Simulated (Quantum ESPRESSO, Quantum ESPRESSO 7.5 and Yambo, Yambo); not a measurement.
**BN (Qingsongite): Bethe-Salpeter spectra with Yambo**

Wanted: excitons and ε₂ of BN (Qingsongite), with cost.

Main program and level: Quantum ESPRESSO 7.5 and Yambo 5.3.0; PBE and many-body steps on it, plane waves.

## Step 1: Set-up

The structure is cubic, space group F-43m (No. 216). Conventional cell: a = 3.615 Å, b = 3.615 Å, c = 3.615 Å, α = 90.00°, β = 90.00°, γ = 90.00°. Nearest to B lie 4 N at 1.57 Å. Nearest to N lie 4 B at 1.57 Å. Farther neighbours and most contacts between anions are not listed.

The cell and positions come from the Crystallography Open Database and are kept as given unless a step says otherwise.

## Step 2: Empty states on the mesh, 6×6×6 mesh, 30 bands

This step: Quantum ESPRESSO 7.5; DFT, PBE, plane waves, norm-conserving pseudopotentials.

The sums over transitions need many empty states on a uniform mesh; this step solves for them.

Input file pw.in:

```
&control
  calculation = 'nscf'
  prefix = 'x'
  outdir = 'o'
  pseudo_dir = 'pseudo'
/
&system
  ibrav = 0
  nat = 2
  ntyp = 2
  ecutwfc = 72.0
  nbnd = 30
  force_symmorphic = .true.
/
&electrons
  conv_thr = 1e-9
  electron_maxstep = 80
  diago_full_acc = .true.
  diago_thr_init = 5e-6
/
ATOMIC_SPECIES
  B 10.81 B.upf
  N 14.007 N.upf
CELL_PARAMETERS angstrom
  -0.0000000000 1.8075000000 1.8075000000
  1.8075000000 0.0000000000 1.8075000000
  1.8075000000 1.8075000000 -0.0000000000
ATOMIC_POSITIONS crystal
  B 0.0000000000 0.0000000000 0.0000000000
  N 0.2500000000 0.2500000000 0.2500000000
K_POINTS automatic
  6 6 6 0 0 0
```

Run with:

```console
OMP_NUM_THREADS=1 mpirun -n 4 pw.x -nk 4 -in pw.in > pw.out
```

What it wrote:

```text
Program PWSCF v.7.5 starts

     This program is part of the open-source Quantum ESPRESSO suite
     for quantum simulation of materials; please cite
         "P. Giannozzi et al., J. Phys.:Condens. Matter 21 395502 (2009);
         "P. Giannozzi et al., J. Phys.:Condens. Matter 29 465901 (2017);
         "P. Giannozzi et al., J. Chem. Phys. 152 154105 (2020);
     in publications or presentations arising from this work. More details at

     Atomic positions and unit cell read from directory:
     o/x.save/

     Message from routine setup:
[...]
k = 0.2357 0.2357-0.2357 (   823 PWs)   bands (ev):

[...]
34.4137  35.7433  35.7433  38.7731  50.7462  50.7462  55.5701  56.3434
    56.3434  61.3732  69.0690  69.0690  75.6887  79.8184  79.8184  86.0645
    86.0645  88.0369  89.0254  89.1132  89.1132  92.4284

          k =-0.3536-0.3536 0.3536 (   832 PWs)   bands (ev):

     [... further k-points ...]

     highest occupied, lowest unoccupied level (ev):    11.1555   15.6904

     XML data file, pseudopotentials, collected wavefunctions

=------------------------------------------------------------------------------=
   JOB DONE.
=------------------------------------------------------------------------------=
```

The job ended after 1.4 s (4 MPI ranks of Arm Neoverse V1, shared host; peak memory 0.05 GiB).

Numbers from this step:

```yaml
gap: 4.535 eV
k_of_the_valence_top: 0, 0, 0
k_of_the_conduction_bottom: 0, -0.5, -0.5
least_direct_gap: 8.878 eV
k_points_computed: 16
lowest_point_of_the_top_converged_band_above_the_valence_top: 80.1643 eV
```

On this mesh the gap is 4.535 eV.

The density comes from a self-consistent run that is not shown.

## Step 3: Conversion and set-up

This step: Yambo 5.3.0; conversion and set-up on PBE, plane waves, norm-conserving pseudopotentials.

The states are converted to the many-body program's format and the q mesh is built.

Run with:

```console
(cd o/x.save; p2y > p2y.log; mv SAVE ../..); yambo > setup.log
```

What it wrote:

```text
 Yambo, version 5.3.0

 [02] CORE Variables Setup
 =========================

  [02.01] Unit cells
  ==================

  Cell kind             :  FCC
  Atoms in the cell     :  B  N
  number of B  atoms    :  1
  number of N  atoms    :  1

  List of atomic masses
  Mass of B     :  10.81000
  Mass of N     :  14.00700

  List of atomic coordinates    : [cc]
  B1       :  0.000000  0.000000  0.000000  order 1
  N1       :  1.707840  1.707840  1.707840  order 2

  Alat factors          :  3.415680  3.415680  3.415680 [a.u.]
  Direct lattice volume :  79.70059 [a.u.]
[...]
Q [ 1]         [rlu]:  0.000000  0.000000  0.000000
 Q [ 2]         [rlu]:  0.14683E-18  0.14683E-18  0.16667
 Q [ 3]         [rlu]: -0.21279E-17 -0.21279E-17  0.33333
[...]
Q [ 8]         [rlu]:  0.44825E-16  0.16667     -0.33333
 Q [ 9]         [rlu]:  0.21279E-17  0.16667     -0.16667
 Q [10]         [rlu]: -0.33909E-16  0.33333      0.33333
     [... 4 further rows ...]
 Q [15]         [rlu]:  0.166667  0.333333 -0.333333
 Q [16]         [rlu]:  0.166667 -0.500000 -0.333333

  [03.01] X indexes
  =================

   [03.01.01] Sigma indexes
   ========================

 [06] Game Over & Game summary
```

## Step 4: Screening and self-energy, 6×6×6 mesh, 30 bands, screening to 163.3 eV

Now the one-shot GW correction: screening in the RPA, then the self-energy of the levels asked for.

This step: G0W0 on PBE, plane waves, norm-conserving pseudopotentials.

Input file gw1.in:

```
HF_and_locXC
gw0
dyson
ppa
em1d
rim_cut
RandQpts= 1000000
RandGvec= 1 RL
EXXRLvcs= 72 Ry
VXCRLvcs= 288 Ry
Chimod= "HARTREE"
% BndsRnXp
 1 | 30 |
%
NGsBlkXp= 12 Ry
% LongDrXp
 1 | 1 | 1 |
%
% GbndRnge
 1 | 30 |
%
DysSolver= "n"
ExtendOut
PPAPntXp= 27.21138 eV
% QPkrange
 1 | 1 | 3 | 6 |
 13 | 13 | 3 | 6 |
%
```

Run with:

```console
OMP_NUM_THREADS=1 mpirun -n 4 yambo -F gw1.in -J gw1 -C gw1 > gw1.log
```

What it wrote:

```text
 Yambo, version 5.3.0

 [02] CORE Variables Setup
 =========================

  [... cell, symmetries and grids as in the set-up ...]

  [02.05] Energies & Occupations
  ==============================

  [X] === General ===
  [X] Electronic Temperature                        :  0.000000  0.000000 [eV K]
  [X] Bosonic    Temperature                        :  0.000000  0.000000 [eV K]
  [X] Finite Temperature mode                       : no
  [X] El. density                                   :  0.67737E+24 [cm-3]
[...]
QP @ state[ 1 ] b range                          :   3   6
   QP @ state[ 2 ] K range                          :  13  13
   QP @ state[ 2 ] b range                          :   3   6
   GF energies kind                                 : Perdew, Burke & Ernzerhof(X)+Perdew, Burke & Ernzerhof(C)
   GF WF`s kind                                     : Perdew, Burke & Ernzerhof(X)+Perdew, Burke & Ernzerhof(C)
   Xs energies kind                                 : Perdew, Burke & Ernzerhof(X)+Perdew, Burke & Ernzerhof(C)
   Xs WF`s kind                                     : Perdew, Burke & Ernzerhof(X)+Perdew, Burke & Ernzerhof(C)

 [11] Game Over & Game summary
```

Numbers from this step:

```
G0W0 gap on the points computed              : 5.879 eV
starting gap on the mesh                     : 4.535 eV
k of the valence top                         : 0, 0, 0
k of the conduction bottom                   : 0, -0.5, -0.5
least direct G0W0 gap on the computed points : 10.86 eV
```

The gap on the mesh goes from 4.53 eV to 5.88 eV, a correction of +1.34 eV.

The gap opens by 1.344 eV; the next steps shift the empty bands rigidly by 1.984 eV, the correction at the start's least direct gap.

## Step 5: Empty states on the mesh, 6×6×6 mesh, 12 bands

This step: Quantum ESPRESSO 7.5; DFT, PBE, plane waves, norm-conserving pseudopotentials.

pw.in: that of step 2 with these lines changed.

```diff
@@ -11,3 +11,3 @@
   ecutwfc = 72.0
-  nbnd = 30
+  nbnd = 12
   force_symmorphic = .true.
```

Run with:

```console
OMP_NUM_THREADS=1 mpirun -n 4 pw.x -nk 4 -in pw.in > pw.out
```

What it wrote:

```text
[banner, memory and clock lines left out]
Program PWSCF v.7.5 starts

     Atomic positions and unit cell read from directory:
     o/x.save/

     Message from routine setup:
     using ibrav=0 with symmetry is DISCOURAGED, use correct ibrav instead

     G-vector sticks info

     bravais-lattice index     =            0
     lattice parameter (alat)  =       4.8305  a.u.
     unit-cell volume          =      79.7006 (a.u.)^3
     number of atoms/cell      =            2
     number of atomic types    =            2
     number of electrons       =         8.00
[...]
-9.0548  11.1555  11.1555  11.1555  20.0337  20.0337  20.0337  21.5215
    35.9011  39.2725  39.2726  39.6374

          k = 0.1179 0.1179-0.1179 (   830 PWs)   bands (ev):

    -8.3849   8.1528  10.5357  10.5357  20.5524  20.9420  20.9420  23.4050
    35.1843  35.3875  35.3875  39.0633

          k = 0.2357 0.2357-0.2357 (   823 PWs)   bands (ev):

    -6.5207   3.2990   9.5927   9.5927  21.1243  21.8710  21.8710  25.6880
    34.4137  35.7433  35.7433  38.7731

          k =-0.3536-0.3536 0.3536 (   832 PWs)   bands (ev):

     [... further k-points ...]

     highest occupied, lowest unoccupied level (ev):    11.1555   15.6904

     XML data file, pseudopotentials, collected wavefunctions
```

Wall time 1 s (4 MPI ranks); peak memory 0.05 GiB.

This step gave:

```yaml
gap: 4.535 eV
k_of_the_valence_top: 0, 0, 0
k_of_the_conduction_bottom: 0, -0.5, -0.5
least_direct_gap: 8.878 eV
k_points_computed: 16
lowest_point_of_the_top_converged_band_above_the_valence_top: 27.02 eV
```

On this mesh the gap is 4.535 eV.

## Step 6: Conversion and set-up

This step: Yambo 5.3.0; conversion and set-up on PBE, plane waves, norm-conserving pseudopotentials.

Run with:

```console
(cd o/x.save; p2y > p2y.log; mv SAVE ../..); yambo > setup.log
```

What it wrote:

```text
 Yambo, version 5.3.0

 [02] CORE Variables Setup
 =========================

  [02.01] Unit cells
  ==================

  Cell kind             :  FCC
  Atoms in the cell     :  B  N
  number of B  atoms    :  1
  number of N  atoms    :  1

  List of atomic masses
  Mass of B     :  10.81000
  Mass of N     :  14.00700

  List of atomic coordinates    : [cc]
  B1       :  0.000000  0.000000  0.000000  order 1
  N1       :  1.707840  1.707840  1.707840  order 2

  Alat factors          :  3.415680  3.415680  3.415680 [a.u.]
  Direct lattice volume :  79.70059 [a.u.]
[...]
Q [ 1]         [rlu]:  0.000000  0.000000  0.000000
 Q [ 2]         [rlu]:  0.14683E-18  0.14683E-18  0.16667
 Q [ 3]         [rlu]: -0.21279E-17 -0.21279E-17  0.33333
[...]
Q [ 8]         [rlu]:  0.44825E-16  0.16667     -0.33333
 Q [ 9]         [rlu]:  0.21279E-17  0.16667     -0.16667
 Q [10]         [rlu]: -0.33909E-16  0.33333      0.33333
     [... 4 further rows ...]
 Q [15]         [rlu]:  0.166667  0.333333 -0.333333
 Q [16]         [rlu]:  0.166667 -0.500000 -0.333333

  [03.01] X indexes
  =================

   [03.01.01] Sigma indexes
   ========================

 [06] Game Over & Game summary
```

[end of part 1 of 4]

[Paths, hosts, dates, memory and timing lines, banners, echoed tables and standing remarks are left out of the program output.]

[Logs are printed without paths, hosts, clocks, repeated set-up lines and the standing remarks that a program may print on its own settings, such as how far it seeks lower states.]

[Runs of the session that timed out or met a known fault of the program may be left out.]

[Hosts, paths, dates, database ids (printed as entryN), source tags and the programs' standing remarks are cut or masked in the printed files.]
